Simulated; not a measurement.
The cell is a computed one, relaxed with DFT PBE, scalar-relativistic, plane waves, PAW, from a structure search; it needn't be the ground state.

```
Cd S
1.0
     6.40268    0.00000    0.00000
     0.00000    6.40268    0.00000
     0.00000    0.00000    6.40268
Cd S
4 8
Direct
  0.00000 0.50000 0.50000
  0.50000 0.00000 0.50000
  0.50000 0.50000 0.00000
  0.00000 0.00000 0.00000
  0.90555 0.09445 0.59445
  0.09445 0.90555 0.40555
  0.09445 0.59445 0.90555
  0.90555 0.40555 0.09445
  0.59445 0.90555 0.09445
  0.40555 0.09445 0.90555
  0.59445 0.59445 0.59445
  0.40555 0.40555 0.40555
```

Kinematic powder pattern with Cu Kα radiation (1.5418 Å), neutral-atom form factors and the Lorentz–polarisation factor, no thermal motion; peaks from 8° to 90° over 1 % of the strongest.

Task: What powder pattern does it give?

Result: The strongest line lies at 27.87°.

| 2θ (°) | d (Å) | I (%) |
| --- | --- | --- |
| 24.07 | 3.697 | 55 |
| 27.87 | 3.201 | 100 |
| 31.24 | 2.863 | 9.1 |
| 34.31 | 2.614 | 9.4 |
| 39.82 | 2.264 | 59 |
| 47.07 | 1.931 | 72 |
| 49.30 | 1.848 | 19 |
| 51.46 | 1.776 | 5.7 |
| 53.55 | 1.711 | 7.1 |
| 57.58 | 1.601 | 3.0 |
| 59.53 | 1.553 | 1.7 |
| 63.31 | 1.469 | 23 |
| 65.16 | 1.432 | 16 |
| 72.30 | 1.307 | 14 |
| 74.03 | 1.280 | 1.1 |
| 75.75 | 1.256 | 1.4 |
| 77.46 | 1.232 | 30 |
| 80.84 | 1.189 | 1.9 |
| 85.86 | 1.132 | 8.7 |

One of the runs behind this, the PBE cell relaxation (12 atoms in its input), took 83 s on one thread of Intel Xeon at 2.5 GHz (Skylake/Cascade Lake), with a peak memory of 0.59 GiB. Launch command: `dft run input.yaml --threads 1 --pin off --max-ram 2560MiB --backend cpu --events-out ev --progress --plain --runs-dir out`. The host was shared, so the time is rough. The program was a development build.
